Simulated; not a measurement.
## PtS2Cl: input and output

The input, for the program (plane waves, PAW):

```yaml
crystal:
  lattice:
    - [1.840656, 3.188103, 0.0]
    - [-1.840656, 3.188103, 0.0]
    - [0.0, -2.125402, 7.186001]
  atoms:
    - { symbol: Pt, position: [0.156, 0.156, 0.468] }
    - { symbol: Cl, position: [0.0, 0.0, 0.0] }
    - { symbol: S, position: [0.2713, 0.2713, 0.8139] }
    - { symbol: S, position: [0.7341, 0.7341, 0.2023] }
  symmetry: { tolerance: 0.0003 }
kpoints:
  mp_grid: { grid: [8, 8, 8], shift: [0, 0, 0] }
  band_path:
    path:
      - [0.0, 0.0, 0.0]
      - [0.0, 0.0, -0.5]
      - [0.31875334, -0.31875334, -0.5]
      - [0.36249332, -0.31875334, -0.18124666]
      - [0.0, -0.5, 0.0]
      - [0.0, 0.0, 0.0]
      - [0.34062333, -0.34062333, 0.0]
      - [0.34062333, -0.31875334, -0.34062333]
      - [0.5, 0.0, -0.5]
      - [0.0, 0.0, 0.0]
    npoints: 6
magnetization:
  spin_polarized: false
scf:
  occupations: { method: gaussian, width: 0.0111 }
  lower_state_search: "off"
  max_iter: 200
hamiltonian:
  pseudopotentials: { kind: paw }
  xc: r2scan
basis:
  ecutwfc: 500
  fft_grid_basis: typed
output:
  forces: true
  stress: true
  eigenvalues: true
  bader: true
  populations: true
  elf: true
  write_potential: true
  volumetric_format: npy
  dos:
    e_range: [-12, 8]
    de: 0.05
    projected: { site_lists: { Cl: [Cl], Pt: [Pt], S: [S] } }
checkpoint:
  read: saved_state
```

The run starts from an earlier solution of this cell. 

Parts of the output:

```
Warning: crystal.lattice misses the space group found at crystal.symmetry.tolerance 3.0e-4 in a digit that the deck types, which is why this is a warning: making the lattice exact moves one of its numbers by a whole unit of that number's last typed decimal, or more. The operation that it misses by the most changes a squared length by the fraction 3.65e-6.
Pseudopotentials: kind: paw
Pseudopotential: Pt, paw, valence charge 18, recommended cutoff 500 eV (meta_gga), Pt.paw
Pseudopotential: Cl, paw, valence charge 7, recommended cutoff 500 eV (meta_gga), Cl.paw
Pseudopotential: S, paw, valence charge 6, recommended cutoff 500 eV (meta_gga), S.paw
Functional definition: r2SCAN
  exchange = r2scan_x(k0 = k0, k1 = k1, a1 = a1)
  correlation = r2scan_c
Crystal: 4 atoms, lattice volume = 84.338 Å³
Basis set: ecut = 500 eV, 2169 PW (Γ), exchange–correlation on 108×108×240 points (64 copies of the dense FFT grid, shifted against one another)
Bands: 23, of which v1, the nominal top of the filled ones, is band 19 counted from 1 (18 counted from 0)
Symmetry: 6 space group operations
Space group: R3m (ITA 160), of the structure as read, at distance tolerance 1.3e-3 Å
k-points: 65 of 512 (time reversal used)
Initial density: read from a saved state, or passed on in memory by an earlier SCF of this step, an earlier step, the calling program or the single point that the run made first
Functional: x = r2scan, c = r2scan; τ floored in thin density (d = 2e-4 eV/Å³)
Free energy (F): -15427.2498 eV
Harris-Foulkes:  -15427.2498 eV  (|F-HF|=9.17e-9)
Internal energy: -15427.2496 eV  (E = F + TS)
E sigma→0 (E₀):  -15427.2497 eV
Entropy (-TS):   -0.0002 eV (-0.055 meV/atom)
Fermi energy:    7.6876 eV
--- Per-component energies (eV) ---
  E_band       = -393.3535
  E_kinetic    = 1000.2503
  E_local      = -3137.7910  (includes V_loc(G=0)·N_el)
  E_nonlocal   = 291.5131
  E_hartree    = 1183.8108
  E_xc         = -529.3624
  E_vxc        = -650.4636  (∫ρ·V_xc dr)
  E_paw        = -11364.4857  (= ΣΔE_a)
  E_vpaw       = -302.0335  (= ΣTr[D̂ρ^β])
  E_aug_tail   = 0.0002  (compensation charges beyond the density's cutoff)
  E_vtau       = 37.5511  (kinetic-family band-sum trace: ∫τ·v_τ [+ j·A + Jᵃ·Aᵃ] dr)
  E_ewald      = -2870.5974
  E_core_change = -0.5874  (= ΣΔE_core)
  E_smearing   = -0.0002  (= −TS)
--- Forces (eV/Å), atoms counted from 1 ---
  atom   1  Pt     0.0000     0.0000     0.5081
  atom   2  Cl     0.0000     0.0000    -0.5297
  atom   3  S      0.0000     0.0000    -3.7833
  atom   4  S      0.0000     0.0000     3.8050
--- Stress (GPa, compression-positive) ---
       -0.6372       0.0000       0.0000
        0.0000      -0.6372       0.0000
        0.0000       0.0000     -13.1993
  P = ⅓ Tr σ = -4.8246 GPa (-48.246 kbar)
```

Origin: a known structure type with other elements, at an estimated volume, so it need not be a known compound. Caveats: many states at the Fermi level without spin polarisation, so a magnetic state may lie lower; atoms or cell far from equilibrium.

Cost: the run behind this (4 atoms in its input) took 68 s on one thread (processor not recorded). The program was a development build.
